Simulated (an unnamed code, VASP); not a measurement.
# Cross-check of NaGeCl3 between VASP and the unnamed code

Aim: how closely do two programs agree when they are given the same cell, functional and k mesh? The cell is generated by rule, not measured, and may not be a known phase. The two relaxations start from unlike cells of this crystal (the structure described is the unnamed code's start), so only their ends are compared.

Calculated with the unnamed code; plane waves, with VASP 6.6.1 beside it; PBEsol.

The structure was built from a prototype and need not be the compound's stable phase.

### 1. Set-up

It takes space group Amm2 (No. 38, orthorhombic). Conventional cell: a = 5.132 Å, b = 7.257 Å, c = 7.257 Å, α = 90.00°, β = 90.00°, γ = 90.00°. Na has 5 Cl at 2.86 to 3.30 Å nearest. Ge has 6 Cl at 2.55 to 2.59 Å nearest. Nearest to Cl lie 2 Ge at 2.55 to 2.59 Å and 2 Na at 3.30 Å. Cl has 2 Ge at 2.57 Å and 1 Na at 2.86 Å nearest. Farther neighbours and most contacts between anions are not listed.

Coordinates:

```cif
data_structure
_symmetry_space_group_name_H-M 'P 1'
_symmetry_Int_Tables_number 1
_cell_length_a 5.1318
_cell_length_b 5.1318
_cell_length_c 5.1318
_cell_angle_alpha 90.000
_cell_angle_beta 90.000
_cell_angle_gamma 90.000
_cell_volume 135.15
loop_
_atom_site_label
_atom_site_type_symbol
_atom_site_fract_x
_atom_site_fract_y
_atom_site_fract_z
_atom_site_occupancy
Na1 Na 0.00000 0.08267 0.08267 1
Ge2 Ge 0.50000 0.49880 0.49880 1
Cl3 Cl 0.50000 0.47671 0.99542 1
Cl4 Cl 0.50000 0.99542 0.47671 1
Cl5 Cl 0.00000 0.47671 0.47671 1
```

### 2. VASP: relaxation of cell and atoms, PBEsol

The relaxed volume is the usual yardstick between codes: in a stiff, nearly cubic crystal its relative difference is about their pressure difference at one cell divided by the bulk modulus.

Lines of VASP's logs that name or quote its potential files are left out.

Input file INCAR:

```
SYSTEM = NaGeCl3
PREC = Accurate
ENCUT = 500
EDIFF = 1E-07
NELM = 120
ISMEAR = 0
SIGMA = 0.01
LREAL = .FALSE.
ALGO = Normal
GGA = PS
NBANDS = 27
LORBIT = 11
LWAVE = .FALSE.
LCHARG = .FALSE.
ISIF = 3
IBRION = 2
NSW = 80
EDIFFG = -0.005
LASPH = .TRUE.
GGA_COMPAT = .FALSE.
NELMIN = 4
EFERMI = MIDGAP
KPAR = 2
```

Input file POSCAR:

```
NaGeCl3
1.0
    5.1537314160      0.0000000000      0.0000000000
    0.0000000000      5.4281499289      0.6204465892
    0.0000000000      0.6204465892      5.4281499289
Na Ge Cl
1 1 3
Direct
    0.0000000000      0.1649294204      0.1649294204
    0.5000000000      0.5034952096      0.5034952096
    0.5000000000      0.4315370532      0.9460616123
    0.5000000000      0.9460616123      0.4315370532
    0.0000000000      0.4842939127      0.4842939127
```

Input file KPOINTS:

```
Automatic mesh
0
Gamma
6 6 6
0 0 0
```

The projector-augmented-wave data sets are Na_pv, Ge_d and Cl (PBE family, release 64).

Started as:

```console
> mpirun -np 2 vasp_std
```

Numbers of over 12 decimals in the logs are rounded to 6 here.

Log:

```text
[banner, memory and clock lines left out]
running    2 mpi-ranks, on    1 nodes
 distrk:  each k-point on    1 cores,    2 groups
 distr:  one band on    1 cores,    1 groups

 POSCAR found type information on POSCAR NaGeCl
 POSCAR found :  3 types and       5 ions
|                                                                             |
|               ----> ADVICE to this user running VASP <----                  |
|                                                                             |
|     You enforced a specific xc type in the INCAR file but a different       |
|     [... a line on the potential file left out ...]
|     I HOPE YOU KNOW WHAT YOU ARE DOING!                                     |
|                                                                             |

 LDA part: xc-table for (Slater+PW92), standard interpolation
 POSCAR, INCAR and KPOINTS ok, starting setup
 FFT: planning ... GRIDC
 FFT: planning ... GRID_SOFT
 FFT: planning ... GRID
 WAVECAR not read
 entering main loop
       N       E                     dE             d eps       ncg     rms          rms(c)
DAV:   1     0.409654763807E+03    0.40965E+03   -0.19865E+04  3351   0.212E+03
DAV:   2     0.442160127460E+02   -0.36544E+03   -0.35387E+03  3265   0.586E+02
DAV:   3    -0.154149915905E+02   -0.59631E+02   -0.58987E+02  3291   0.166E+02
DAV:   4    -0.183951132150E+02   -0.29801E+01   -0.29687E+01  3528   0.454E+01
DAV:   5    -0.184781051532E+02   -0.82992E-01   -0.82935E-01  3603   0.721E+00    0.729E+00
DAV:   6    -0.179800675343E+02    0.49804E+00   -0.96453E-01  3909   0.697E+00    0.456E+00
DAV:   7    -0.179490914622E+02    0.30976E-01   -0.26748E-01  3620   0.281E+00    0.179E+00
DAV:   8    -0.179577685493E+02   -0.86771E-02   -0.30067E-02  3276   0.158E+00    0.176E-01
DAV:   9    -0.179608512719E+02   -0.30827E-02   -0.41670E-03  3281   0.588E-01    0.115E-01
DAV:  10    -0.179632591729E+02   -0.24079E-02   -0.16817E-03  2904   0.237E-01    0.332E-02
DAV:  11    -0.179636345348E+02   -0.37536E-03   -0.24342E-04  3630   0.126E-01    0.254E-02
DAV:  12    -0.179636858182E+02   -0.51283E-04   -0.41622E-05  3184   0.408E-02    0.860E-03
DAV:  13    -0.179636968634E+02   -0.11045E-04   -0.69440E-06  3613   0.159E-02    0.488E-03
DAV:  14    -0.179636988293E+02   -0.19659E-05   -0.12895E-06  2715   0.697E-03    0.152E-03
DAV:  15    -0.179636990475E+02   -0.21820E-06   -0.15532E-07  2813   0.307E-03    0.822E-04
DAV:  16    -0.179636990924E+02   -0.44889E-07   -0.57344E-08  2122   0.206E-03
   1 F= -.17963699E+02 E0= -.17963699E+02  d E =-.179637E+02
[... from here on, the cycles between the ionic steps are left out ...]
   2 F= -.17963721E+02 E0= -.17963721E+02  d E =-.221013E-04
   3 F= -.17963744E+02 E0= -.17963744E+02  d E =-.444716E-04
   4 F= -.17963760E+02 E0= -.17963760E+02  d E =-.160640E-04
   5 F= -.17963775E+02 E0= -.17963775E+02  d E =-.311814E-04
   6 F= -.17963784E+02 E0= -.17963784E+02  d E =-.405628E-04
   7 F= -.17963785E+02 E0= -.17963785E+02  d E =-.410558E-04
   8 F= -.17963791E+02 E0= -.17963791E+02  d E =-.597995E-05
   9 F= -.17963802E+02 E0= -.17963802E+02  d E =-.177056E-04
  10 F= -.17963804E+02 E0= -.17963804E+02  d E =-.188997E-04
 curvature:  -4.45 expect dE=-0.234E-04 dE for cont linesearch -0.221E-08
 trial: gam= 0.64703 g(F)=  0.307E-05 g(S)=  0.220E-05 ort = 0.827E-07 (trialstep = 0.168E+01)
 search vector abs. value=  0.111E-04
 bond charge predicted
       N       E                     dE             d eps       ncg     rms          rms(c)
DAV:   1    -0.179637995585E+02    0.39951E-05   -0.44867E-03  3021   0.360E-01    0.194E-02
DAV:   2    -0.179638113297E+02   -0.11771E-04   -0.14071E-04  3349   0.843E-02    0.826E-03
DAV:   3    -0.179638108352E+02    0.49450E-06   -0.40704E-06  3617   0.159E-02    0.556E-03
DAV:   4    -0.179638102919E+02    0.54330E-06   -0.21582E-06  3687   0.130E-02    0.168E-03
DAV:   5    -0.179638102791E+02    0.12798E-07   -0.34182E-07  2906   0.415E-03
  11 F= -.17963810E+02 E0= -.17963810E+02  d E =-.675970E-05
 trial-energy change:   -0.000007  1 .order   -0.000006   -0.000009   -0.000004
 step:   2.3491(harm=  2.8347)  dis= 0.00077  next Energy=   -17.963811 (dE=-0.751E-05)
 reached required accuracy - stopping structural energy minimisation
```

Hardware: 2 MPI ranks of Intel Xeon Platinum 8488C (Sapphire Rapids), shared host.

From OUTCAR (step 2):

```text
ion  position               nearest neighbor table
   1  0.000  0.165  0.165-
   2  0.500  0.503  0.503-   3 2.36   4 2.36   5 2.58   5 2.58
   3  0.500  0.432  0.946-   2 2.36
   4  0.500  0.946  0.432-   2 2.36
   5  0.000  0.484  0.484-   2 2.58   2 2.58

  LATTYP: Found a base centered orthorhombic cell.
 ALAT       =     6.7991192669
 B/A-ratio  =     1.2581051888
 C/A-ratio  =     0.7579998546

 Subroutine GETGRP returns: Found  4 space group operations
 (whereof  4 operations were pure point group operations)

The static configuration has the point symmetry C_2v.

 Found     52 irreducible k-points:

   k-points           NKPTS =     52   k-points in BZ     NKDIM =     52   number of bands    NBANDS=     27

   dimension x,y,z NGX =    40 NGY =   40 NGZ =   40
   dimension x,y,z NGXF=    80 NGYF=   80 NGZF=   80

   ENCUT  =  500.0 eV  36.75 Ry    6.06 a.u.   9.40  9.96  9.96*2*pi/ulx,y,z

   NELECT =      42.0000    total number of electrons

 k-points in reciprocal lattice and weights: Automatic mesh
   0.00000000  0.00000000  0.00000000       0.005
   0.16666667  0.00000000  0.00000000       0.009
   0.33333333  0.00000000  0.00000000       0.009
   0.50000000  0.00000000  0.00000000       0.005
   0.00000000  0.16666667  0.00000000       0.019
   0.16666667  0.16666667  0.00000000       0.037
   0.33333333  0.16666667  0.00000000       0.037
   0.50000000  0.16666667  0.00000000       0.019
   0.00000000  0.33333333  0.00000000       0.019
[...]
0.33333333  0.50000000  0.50000000       0.009
   0.50000000  0.50000000  0.50000000       0.005

 average (electrostatic) potential at core
       1 -48.6219       2 -78.0804       3 -94.6928       4 -94.6928       5 -94.7110

 E-fermi :   1.9235

 k-point     1 :       0.0000    0.0000    0.0000
  band No.  band energies     occupation
    ...
     17      -1.9396      2.00000
     18      -1.9274      2.00000
     19      -1.7901      2.00000
     20      -1.7870      2.00000
     21      -1.2118      2.00000
     22       3.7351      0.00000
     23       5.5157      0.00000
     24       6.2805      0.00000
     25       6.2806      0.00000
     26       6.9052      0.00000
    ...

 k-point     2 :       0.1667    0.0000    0.0000
  band No.  band energies     occupation
    ...
     17      -2.0952      2.00000
     18      -2.0649      2.00000
     19      -1.7471      2.00000
     20      -1.6483      2.00000
     21      -1.2107      2.00000
     22       4.0041      0.00000
     23       5.4071      0.00000
     24       5.9508      0.00000
     25       6.0795      0.00000
     26       7.1254      0.00000
    ...

 k-point     3 :       0.3333    0.0000    0.0000
  band No.  band energies     occupation
    ...
     17      -2.2825      2.00000
     18      -2.1842      2.00000
     19      -1.7559      2.00000
     20      -1.2086      2.00000
     21      -0.9559      2.00000
     22       4.3390      0.00000
     23       4.7035      0.00000
     24       5.3280      0.00000
     25       5.8159      0.00000
     26       6.8626      0.00000
    ...

  Total        0.0038030     -0.0054323     -0.0054323      0.0000000     -0.0015896      0.0000000
  in kB        0.0405627     -0.0579411     -0.0579411      0.0000000     -0.0169547      0.0000000
  external PRESSURE =      -0.0251065 kB  Pullay stress =       0.0000000 kB

  energy-cutoff  :      500.00
  volume of cell :      150.21
      direct lattice vectors                 reciprocal lattice vectors
     5.153422277  0.000000000  0.000000000     0.194045810  0.000000000  0.000000000
     0.000000000  5.436261226  0.636273351     0.000000000  0.186504872 -0.021828988
     0.000000000  0.636273351  5.436261226     0.000000000 -0.021828988  0.186504872

 POSITION                                       TOTAL-FORCE (eV/Angst)
 -----------------------------------------------------------------------------------
      0.00000      1.00279      1.00279         0.000000      0.002772      0.002772
      2.57671      3.06053      3.06053         0.000000     -0.001346     -0.001346
      2.57671      2.94716      5.41713         0.000000      0.000191     -0.000536
      2.57671      5.41713      2.94716         0.000000     -0.000536      0.000191
      0.00000      2.93784      2.93784         0.000000     -0.001081     -0.001081
 -----------------------------------------------------------------------------------
    total drift:                               -0.000000      0.000683      0.000686

  FREE ENERGIE OF THE ION-ELECTRON SYSTEM (eV)
  ---------------------------------------------------
  free  energy   TOTEN  =       -17.9638102791 eV

  energy  without entropy=      -17.9638102791  energy(sigma->0) =      -17.96381028

 reached required accuracy - stopping structural energy minimisation

 total charge
# of ion       s       p       d       tot
------------------------------------------
    1        0.027   5.966   0.000   5.993
    2        1.369   0.680  10.051  12.100
    3        1.593   3.493   0.000   5.086
    4        1.593   3.493   0.000   5.086
    5        1.595   3.495   0.000   5.090
--------------------------------------------------
tot          6.178  17.127  10.051  33.356

[... 3 further parts left out ...]
```

CONTCAR:

```
NaGeCl3
   1.00000000000000
     5.1534222765495041    0.0000000000000000    0.0000000000000000
     0.0000000000000000    5.4362612263162760    0.6362733507287516
     0.0000000000000000    0.6362733507287516    5.4362612263162760
  Na              Ge              Cl
     1     1     3
Direct
     0.0000000000000000    0.1651348847343666    0.1651348847343666
     0.5000000000000000    0.5039947138743366    0.5039947138743366
     0.5000000000000000    0.4314094073737774    0.9459873403492455
     0.5000000000000000    0.9459873403492455    0.4314094073737774
     0.0000000000000000    0.4837908618682697    0.4837908618682697
```

The run keeps the 4 symmetry operations of its start, so it cannot find a distortion of lower symmetry.

(Part 1 of 2 ends here.)

[Lines on the potential files, build, host, timing and source positions are cut from VASP's logs without a mark.]

[Logs are printed without paths, hosts, clocks, repeated set-up lines and the standing remarks that a program may print on its own settings, such as how far it seeks lower states.]

[Hosts, paths, dates, database ids (printed as entryN), source tags and the programs' standing remarks are cut or masked in the printed files.]

[VASP runs that did not converge can be left out without a line of their own.]
